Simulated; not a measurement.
Run this with the program's Python interface and show what comes out.

The script, `prototypes.py`:
```python
"""Structural preference of Ti3In among simple prototypes."""

import csv
import warnings

import dft as az
import numpy as np
import spglib


def cu3au(first, second, a):
    return (
        az.Lattice.cubic(a)
        .space_group(221)
        .atom(first, (0, 0, 0))
        .atom(second, (0, 0.5, 0.5))
    )


def reo3(first, second, a):
    return (
        az.Lattice.cubic(a)
        .space_group(221)
        .atom(first, (0, 0, 0))
        .atom(second, (0.5, 0, 0))
    )


def fe3al(a_site, b_site, a):
    return (
        az.Lattice.fcc(a)
        .space_group(225)
        .atom(a_site, (0, 0, 0))
        .atom(b_site, (0.5, 0.5, 0.5))
        .atom(b_site, (0.25, 0.25, 0.25))
        .primitive()
    )


def run_phase(name, crystal):
    calc = (
        crystal.calculation()
        .mixing("broyden", preconditioner="none")
        .functional("lda")
        .scf(tolerance=1e-05, extra_bands=6)
        .basis(520)
        .kpoints(spacing=0.39)
        .occupations("fermi_dirac", width=0.05)
        .stress()
        .band_table()
    )
    calc = calc.relax(force_tolerance=0.02, cell=True)
    return calc.run(threads=1)


def volume_per_atom(outcome):
    return abs(np.linalg.det(outcome.lattice.cell_ang)) / len(outcome.lattice.sites)


def space_group(outcome):
    sites = outcome.report["lattice"]["sites"]
    kinds = sorted({site["symbol"] for site in sites})
    cell = (outcome.lattice.cell_ang, [site["position_frac"] for site in sites], [kinds.index(site["symbol"]) for site in sites])
    return spglib.get_spacegroup(cell, symprec=0.01)

# a is a first guess in angstrom
warnings.simplefilter("ignore", az.DeckWarning)

phases = {}
phases["Cu3Au"] = cu3au("In", "Ti", 4.16)
phases["ReO3"] = reo3("In", "Ti", 4.54)
phases["Fe3Al"] = fe3al("In", "Ti", 6.6)

done = {}
for name, crystal in phases.items():
    done[name] = run_phase(name, crystal)
    print(f"{name}: {done[name].report['energy_sigma0_ev']:.4f} eV, {len(done[name].lattice.sites)} atoms")

energy = {name: o.report["energy_sigma0_ev"] / len(o.lattice.sites) for name, o in done.items()}
lowest = min(energy.values())
rows = [(name, len(o.lattice.sites), 1000 * (energy[name] - lowest), volume_per_atom(o), space_group(o)) for name, o in done.items()]
rows.sort(key=lambda row: row[2])
with open("prototypes.csv", "w", newline="") as handle:
    writer = csv.writer(handle)
    writer.writerow(["phase", "atoms", "dE (meV/atom)", "V (A^3/atom)", "space group"])
    writer.writerows([round(v, 4) if isinstance(v, float) else v for v in row] for row in rows)
print(open("prototypes.csv").read())
print("order:", " < ".join(row[0] for row in rows))
```

```console
$ python prototypes.py
Cu3Au: -12808.8004 eV, 4 atoms
ReO3: -12799.5582 eV, 4 atoms
Fe3Al: -12808.3790 eV, 4 atoms
phase,atoms,dE (meV/atom),V (A^3/atom),space group
Cu3Au,4,0.0,16.7483,Pm-3m (221)
Fe3Al,4,105.3619,16.7855,Fm-3m (225)
ReO3,4,2310.5418,32.197,Pm-3m (221)

order: Cu3Au < Fe3Al < ReO3
```

The settings weren't tested for convergence. No spin polarisation was allowed. For the metals among these phases the mesh is modest: differences between phases can be off by up to 40 meV an atom. The program warned that this SCF threshold is loose for forces or stresses. The cells are built on prototypes, so most aren't the phase found in nature. Rows bear the name of their start, and a relaxation keeps or raises the symmetry. Differences under about 40 meV an atom lie within the error of mesh and functional. The script silences the warnings on its input, which a real study should read. The whole script took 40 s on 1 thread of Arm Neoverse V1, with other jobs on the host, peak memory 0.46 GiB.
